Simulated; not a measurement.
Input and command of a calculation (plane waves; scalar-relativistic PAW potentials unless the input names others):

```yaml
crystal:
  lattice:
    - [-1.57239389, 1.57239389, 4.8311844845]
    - [1.57239389, -1.57239389, 4.8311844845]
    - [1.57239389, 1.57239389, -4.8311844845]
  atoms:
    - { symbol: Ta, position: [0.6569471304, 0.6569471304, 0.0] }
    - { symbol: Ta, position: [0.3430528696, 0.3430528696, 0.0] }
    - { symbol: Co, position: [0.0, 0.0, 0.0], spin: 1.35 }
basis:
  ecutwfc: 420
kpoints:
  mp_grid: { grid: [20, 20, 20] }
hamiltonian:
  xc: pbe
scf:
  occupations: { method: gaussian, width: 1.0 }
  max_iter: 75
output:
  forces: true
  eigenvalues: true
  stress: true
magnetization:
  spin_polarized: true
```

```bash
dft run input.yaml --threads 1 --pin off --max-ram 2560MiB --backend cpu --events-out ev --progress --plain --runs-dir out
```

Abridged log:
```
Basis set: ecut = 420 eV, 925 PW (Γ), FFT grids on a1+a3, a2+a3, a3, exchange–correlation on 48×48×72 points (8 copies of the dense FFT grid, shifted against one another)
Bands: 30, of which v1, the nominal top of the filled ones, is band 22 counted from 1 (21 counted from 0)
Symmetry: 16 space group operations
k-points: 641 of 8000
SCF iter   1: F=—  HF=-24991.392561 eV  |F-HF|=—  |Δ(HF+E_count)|=         —  Δρ=6.72e-2 (↑6.72e-2 ↓2.87e-2) dr2=1.50e0  dr2_m=6.79e-1  M=0.610 μB ∫|m|=0.773 μB  β_m=0.30  ethr=3.10e-3  ⟨swp⟩=5.0  Hψ=125236  notcnv=0
Mixer restart at iter 1: flushing history
spin=Collinear: Kerker preconditioning applied to the charge; magnetization (m = ρ↑ − ρ↓) channel mixes plain (no charge-response kernel on spin).
SCF iter   2: F=—  HF=-24990.912427 eV  |F-HF|=—  |Δ(HF+E_count)|=   4.80e-1  Δρ=4.28e-2 (↑3.21e-2 ↓4.28e-2) dr2=8.23e-1  dr2_m=4.75e-1  M=0.536 μB ∫|m|=0.686 μB  β_m=0.49  ethr=3.10e-3  ⟨swp⟩=1.2  Hψ=49741  notcnv=0
SCF iter   3: F=—  HF=-24991.360711 eV  |F-HF|=—  |Δ(HF+E_count)|=   4.48e-1  Δρ=3.56e-2 (↑2.18e-2 ↓3.56e-2) dr2=5.57e-1  dr2_m=2.95e-1  M=0.424 μB ∫|m|=0.555 μB  β_m=0.50  ethr=1.91e-3  ⟨swp⟩=2.1  Hψ=49743  notcnv=0
SCF iter   4: F=—  HF=-24991.647799 eV  |F-HF|=—  |Δ(HF+E_count)|=   2.87e-1  Δρ=1.74e-2 (↑8.77e-3 ↓1.74e-2) dr2=1.35e-1  dr2_m=6.64e-2  M=0.243 μB ∫|m|=0.332 μB  β_m=0.72  ethr=1.29e-3  ⟨swp⟩=2.0  Hψ=56948  notcnv=0
SCF iter   5: F=—  HF=-24991.595671 eV  |F-HF|=—  |Δ(HF+E_count)|=   5.21e-2  Δρ=1.51e-2 (↑1.51e-2 ↓1.03e-2) dr2=2.18e-1  dr2_m=2.78e-3  M=0.109 μB ∫|m|=0.151 μB  β_m=0.86  ethr=3.15e-4  ⟨swp⟩=2.1  Hψ=59376  notcnv=0
SCF iter   6: F=—  HF=-24991.639371 eV  |F-HF|=—  |Δ(HF+E_count)|=   4.37e-2  Δρ=9.72e-3 (↑9.72e-3 ↓4.39e-3) dr2=6.92e-2  dr2_m=3.30e-3  M=0.083 μB ∫|m|=0.112 μB  β_m=0.93  ethr=3.15e-4  ⟨swp⟩=1.2  Hψ=48294  notcnv=0
SCF iter   7: F=—  HF=-24991.640487 eV  |F-HF|=—  |Δ(HF+E_count)|=   1.12e-3  Δρ=3.29e-3 (↑3.29e-3 ↓1.86e-3) dr2=1.14e-2  dr2_m=2.39e-4  M=0.041 μB ∫|m|=0.055 μB  β_m=0.95  ethr=1.61e-4  ⟨swp⟩=1.7  Hψ=43104  notcnv=0
SCF iter   8: F=—  HF=-24991.640171 eV  |F-HF|=—  |Δ(HF+E_count)|=   3.16e-4  Δρ=6.89e-4 (↑4.20e-4 ↓6.89e-4) dr2=8.44e-5  dr2_m=1.31e-4  M=0.015 μB ∫|m|=0.020 μB  β_m=0.98  ethr=2.66e-5  ⟨swp⟩=2.0  Hψ=46619  notcnv=0
   ...
SCF iter  17: F=—  HF=-24991.640165 eV  |F-HF|=—  |Δ(HF+E_count)|=   4.04e-4  Δρ=1.36e-3 (↑1.36e-3 ↓6.74e-4) dr2=1.81e-3  dr2_m=6.18e-5  M=-0.052 μB ∫|m|=0.061 μB  β_m=0.91  ethr=7.32e-8  ⟨swp⟩=2.3  Hψ=74725  notcnv=0  recentre
SCF iter  18: F=—  HF=-24991.640233 eV  |F-HF|=—  |Δ(HF+E_count)|=   6.77e-5  Δρ=7.56e-4 (↑7.56e-4 ↓6.46e-4) dr2=8.75e-4  dr2_m=3.68e-6  M=-0.015 μB ∫|m|=0.015 μB  β_m=0.79  ethr=7.32e-8  ⟨swp⟩=2.3  Hψ=71196  notcnv=0
SCF iter  19: F=—  HF=-24991.640202 eV  |F-HF|=—  |Δ(HF+E_count)|=   3.06e-5  Δρ=6.33e-5 (↑6.33e-5 ↓5.29e-5) dr2=5.03e-6  dr2_m=4.52e-7  M=-0.005 μB ∫|m|=0.006 μB  β_m=0.86  ethr=7.32e-8  ⟨swp⟩=2.1  Hψ=59803  notcnv=0
SCF iter  20: F=—  HF=-24991.640203 eV  |F-HF|=—  |Δ(HF+E_count)|=   1.15e-6  Δρ=8.24e-5 (↑4.06e-5 ↓8.24e-5) dr2=5.70e-6  dr2_m=2.79e-7  M=-0.004 μB ∫|m|=0.005 μB  β_m=0.93  ethr=1.17e-8  ⟨swp⟩=1.8  Hψ=44548  notcnv=0
SCF iter  21: F=—  HF=-24991.640204 eV  |F-HF|=—  |Δ(HF+E_count)|=   6.42e-7  Δρ=2.62e-5 (↑2.08e-5 ↓2.62e-5) dr2=8.38e-7  dr2_m=1.50e-8  M=-0.001 μB ∫|m|=0.001 μB  β_m=0.96  ethr=1.17e-8  ⟨swp⟩=2.0  Hψ=48063  notcnv=0
SCF iter  22: F=-24991.640204 eV  HF=-24991.640204 eV  |F-HF|=1.32e-8  |Δ(HF+E_count)|=   3.89e-8  Δρ=3.61e-6 (↑3.61e-6 ↓3.45e-6) dr2=1.48e-8  dr2_m=8.89e-10  M= 0.000 μB ∫|m|=0.000 μB  β_m=0.98  ethr=2.33e-10  ⟨swp⟩=1.8  Hψ=94486  notcnv=0
SCF iter  23: F=-24991.640204 eV  HF=-24991.640204 eV  |F-HF|=1.56e-9  |Δ(HF+E_count)|=   3.15e-9  Δρ=1.20e-6 (↑1.19e-6 ↓1.20e-6) dr2=1.49e-9  dr2_m=9.59e-11  M= 0.000 μB ∫|m|=0.000 μB  β_m=0.88  ethr=3.45e-11  ⟨swp⟩=1.0  Hψ=99586  notcnv=0
SCF iter  24: F=-24991.640204 eV  HF=-24991.640204 eV  |F-HF|=2.26e-10  |Δ(HF+E_count)|=  1.09e-10  Δρ=5.64e-7 (↑5.64e-7 ↓4.61e-7) dr2=2.69e-10  dr2_m=2.20e-11  M= 0.000 μB ∫|m|=0.000 μB  ethr=3.47e-12  ⟨swp⟩=1.0  Hψ=88357  notcnv=0
SCF 2 converged in 24 iterations: F = -24991.640204 eV  dr2 = 2.69e-10
WARN: the starting moments were not kept: the SCF closed with an absolute magnetisation of 2.0e-5 μB, where they sum to 1.35 μB in size (1 site). That is at most 0.1 of that sum. Measured as dr2_m measures the in/out step, that magnetisation stands 8.6e-10 eV from none, at or under the dr2_threshold of 1.0e-7 eV: it is no larger than a step whose dr2_m would equal this threshold. The system may hold no moment; this SCF shows only that its start led to no more than that. To try another start: raise the starting moments (crystal.atoms[].spin, magnetization.per_species, magnetization.initial_magn ...
SCF converged after 13 iterations
Magnetization:  0.0000 μB (21.5000 up, 21.5000 down)
Absolute magnetization: 0.0000 μB (∫|ρ↑−ρ↓|, with the PAW one-centre terms)
Spin contamination: 0.0000 ħ² per cell (⟨S²⟩ above its minimum at these occupations)
Per-site moments (μB) at R_I (Å): [(-2.03319852e-7, 1.11027346), (-2.03319852e-7, 1.11027346), (-1.82321711e-5, 1.11027346)]
Free energy (F): -24991.640204 eV
Harris-Foulkes:  -24991.640204 eV  (|F-HF|=2.42e-8)
Internal energy: -24989.982371 eV  (E = F + TS)
E sigma→0 (E₀):  -24990.811287 eV
Entropy (-TS):   -1.657833 eV (-552.611 meV/atom)
Fermi energy:    18.706713 eV
--- Forces (eV/Å), atoms counted from 1 ---
  atom   1  Ta     0.00000000     0.00000000    -0.32037606
  atom   2  Ta     0.00000000     0.00000000     0.32037606
  atom   3  Co     0.00000000     0.00000000     0.00000000
--- Stress (GPa, compression-positive) ---
        0.574482       0.000000       0.000000
        0.000000       0.574482       0.000000
        0.000000       0.000000      -0.317198
  P = ⅓ Tr σ = 0.2773 GPa (2.773 kbar)
```

Q: Find the fault.

A: The fault is a smearing of electronvolts (scf.occupations: {"method": "gaussian", "width": 0.1} → {"method": "gaussian", "width": 1.0}, the first being the value of the sound run). Setting it back cures it. The run converged all the same, with an energy at zero smearing 1.08 meV/atom below the reference's, pressure 0.28 GPa, largest force 0.320 eV/Å, no gap on the mesh, so convergence alone doesn't show that an input is right. A reference run on usual settings, whose relaxation ended at this geometry, converged, and the end of its own relaxation has pressure 0.03 GPa, largest force 0.001 eV/Å, no gap on the mesh.

It took 5.3 min on 1 thread of Arm Neoverse V1 (shared host), peak memory 1.4 GiB.